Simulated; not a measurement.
**PrInBr₄: competing structures**

Method: DFT PBE, scalar-relativistic, plane waves, PAW, and for the lanthanide a 4f-in-core norm-conserving potential. Settings: cutoff 660 eV, Γ-centred meshes spaced at most about 0.3 Å⁻¹ (2π included), Gaussian smearing. No spin polarisation.

Formation energies are uncorrected and refer to the elements' standard structures at the same level. The references include crystalline Br.

Temperature and zero-point effects are left out. The comparison covers the computed candidates alone. Kohn–Sham gaps at this level usually fall short of measured ones. The reference form of Br is held partly by dispersion forces, which this level lacks.

Invented guesses were relaxed alike, and ends that match in structure were merged. ΔE counts from the first row. Coordination counts Br atoms around In and Pr (those within 1.25 times the shortest such distance or 1.15 times the sum of covalent radii, 1.27 where that leaves under three; the shortest distance is added where it exceeds 1.18 times the sum of covalent radii). The ends were matched against large subsets of the Crystallography Open Database and the Materials Project, so a missing match doesn't prove that a structure is unreported.

```tsv
#	reached from	type and space group	atoms	Å³/atom	coordination	ΔE (meV/atom)	gap on mesh (eV)	in databases
1	TiMoO4 type (Cmmm)	Cmmm (No. 65)	6	42.9	Pr 6, In 6 from 3.2 Å	0	2.41	no match
2	random cell	R-3m (No. 166)	6	35.8	Pr 8, In 8 from 3.4 Å	12	2.88	no match
3	TlBiF4 type (P4/mmm)	P4/mmm (No. 123)	6	34.9	Pr 8, In 8 from 3.4 Å	24	2.19	no match
```

The lowest: Space group Cmmm (No. 65), orthorhombic, a = 10.423 Å, b = 10.926 Å, c = 4.519 Å. Around Pr lie 6 Br at 2.88–2.98 Å; In is surrounded by 4 Br at 3.24 Å and 2 Br at 3.51 Å; Br on a site of symmetry 2mm has 1 Pr at 2.88 Å and 2 In at 3.24 Å; Br on a site of symmetry m2m has 2 Pr at 2.98 Å and 1 In at 3.51 Å. Its energy over the elements is −1.466 eV/atom. Whether it is stable depends on the other phases of the system, which aren't compared here. An observed structure of this formula, if there is one, may be missing.

```yaml
crystal:
  lattice:
    - [5.21141, -5.46304, 0.00000]
    - [5.21141, 5.46304, 0.00000]
    - [0.00000, 0.00000, 4.51879]
  atoms:
    - { symbol: Pr, position: [0.50000, 0.50000, 0.50000] }
    - { symbol: In, position: [0.00000, 0.00000, 0.00000] }
    - { symbol: Br, position: [0.22342, 0.22342, 0.50000] }
    - { symbol: Br, position: [0.77658, 0.77658, 0.50000] }
    - { symbol: Br, position: [0.67846, 0.32154, 0.00000] }
    - { symbol: Br, position: [0.32154, 0.67846, 0.00000] }
```

The second: Space group R-3m (No. 166), trigonal, a = 5.325 Å, c = 26.259 Å. Around Pr lie 2 Br at 2.92 Å and 6 Br at 3.16 Å; around In lie 6 Br at 3.40 Å and 2 Br at 3.66 Å; Br on its first site is surrounded by 1 Pr at 2.92 Å, 3 In at 3.40 Å and 3 Br at 3.78 Å; Br on its second site has 3 Pr at 3.16 Å, 3 Br at 3.39 Å, 1 In at 3.66 Å and 3 Br at 3.78 Å. Counting Br atoms around In and Pr, the first has Pr 6, In 6 from 3.2 Å and the second has Pr 8, In 8 from 3.4 Å. Cells relaxed within their symmetry can be saddle points. Some candidate types were left out of the draw beforehand, so a known form may be missing.

The lanthanide is trivalent by construction, without f bands, f moments or other valences. The reference runs of the other elements, and any phases without the lanthanide, used 420 eV, which shifts energies against them by under 10 meV/atom. The lanthanide's reference is the lowest of its hcp, dhcp and fcc cells.
